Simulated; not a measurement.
Free-standing sheet of LaBi, relaxed with PBE+D3(BJ):

```xyz
2
Lattice="5.3760 0.0000 0.0000 -2.6880 4.6558 0.0000 0.0000 0.0000 28.0000" Properties=species:S:1:pos:R:3 pbc="T T F"
La    0.0000    3.1038   14.0724
Bi    2.6880    1.5519   13.9276
```

All runs: unnamed code, plane waves and PAW. First level: PBE+D3(BJ), scalar-relativistic. Settings: cutoff 420 eV, Γ-centred mesh 6×6×1 on the computed 2-atom cell, Gaussian smearing of 0.02 eV; no spin polarisation. No periodic images along c.

| Property | Result |
| --- | --- |
| Band gap on the sampled k points | 1.25 eV |
| Least direct gap | 1.43 eV |
| Ionisation potential from the Kohn-Sham band edge | 3.77 eV (top face), 4.20 eV (bottom face) |
| Electron affinity from the Kohn-Sham band edge | 2.52 eV (top face), 2.95 eV (bottom face) |

(1) What does PBE+D3(BJ) with spin-orbit coupling give at the same atoms (6×6×1 mesh, 420 eV)?

Empty f levels come out too low without a Hubbard U and can form the conduction band's edge or flat bands above it. The sheet is a generated trial structure of the honeycomb type, which may not exist.

## Answers

(1) Band gap on the sampled k points 1.00 eV; least direct gap 1.24 eV; ionisation potential from the Kohn-Sham band edge 3.53 eV (top face), 3.94 eV (bottom face); electron affinity from the Kohn-Sham band edge 2.53 eV (top face), 2.94 eV (bottom face).

Spin-orbit coupling narrows the gap by 0.25 eV: against the vacuum the valence top moves by +0.24 eV and the conduction bottom by -0.01 eV.

Wall-clock times with 2 atoms in the input: PBE+D3(BJ) single point, 44 s; PBE+D3(BJ) single point with spin-orbit coupling, 2.7 min. They ran on 2 threads of Arm Neoverse V1. Launch command: `dft run input.yaml --threads 2 --pin off --max-ram 5632MiB --backend cpu --events-out ev --progress --plain --runs-dir out`. The times give a sense of scale, and aren't a controlled comparison. The hosts were shared with other jobs. The program was a development build.
